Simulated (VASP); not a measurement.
A run of VASP 6.6.1 is set up as follows.

The input INCAR:

```
SYSTEM = TbSb
  PREC = Accurate
  ENCUT = 520
  EDIFF = 1E-7
  ISMEAR = 0
  SIGMA = 0.05
  LREAL = .False.
  LASPH = .True.
  NELM = 150
  ALGO = Normal
  ISIF = 2
  LWAVE = .False.
  LCHARG = .False.
  ISPIN = 2
  MAGMOM = 6.43 0
  LORBIT = 11
  LMAXMIX = 6
  GGA = PS
  NBANDS = 23
```

File KPOINTS:

```
Automatic mesh
0
Gamma
  8 8 8
  0 0 0
```

The input POSCAR:

```
TbSb
1.0
    3.7484818798      0.0000000000      0.0000000000
    0.0000000000      3.7484818798      0.0000000000
    0.0000000000      0.0000000000      3.7484818798
Tb Sb
1 1
Direct
    0.0000000000      0.0000000000      0.0000000000
    0.5000000000      0.5000000000      0.5000000000
```

Potentials or basis: VASP PAW PBE potentials, release 64 (Tb, Sb).

Run with:

```bash
$ cat potpaw_PBE.64/Tb/POTCAR potpaw_PBE.64/Sb/POTCAR > POTCAR
$ mpirun -np 1 vasp_std > vasp.out
```

(1) What does it give for the pressure?

(2) What does it give for the site moments?

(3) What does it give for the net moment?

Results:

(1) 0.0 GPa.

(2) Tb +5.71; Sb +0.01 μB.

(3) 5.98 μB per cell.

Caveat: the magnetic or orbital state may not be the lowest; the PAW data sets were made with another functional, which shifts forces and pressure a little.

Cost: the PBEsol single point behind this (2 atoms in its input) took 4.4 min of wall time on one MPI rank of AMD EPYC 9R45 (Zen 5). The host was shared with other jobs.
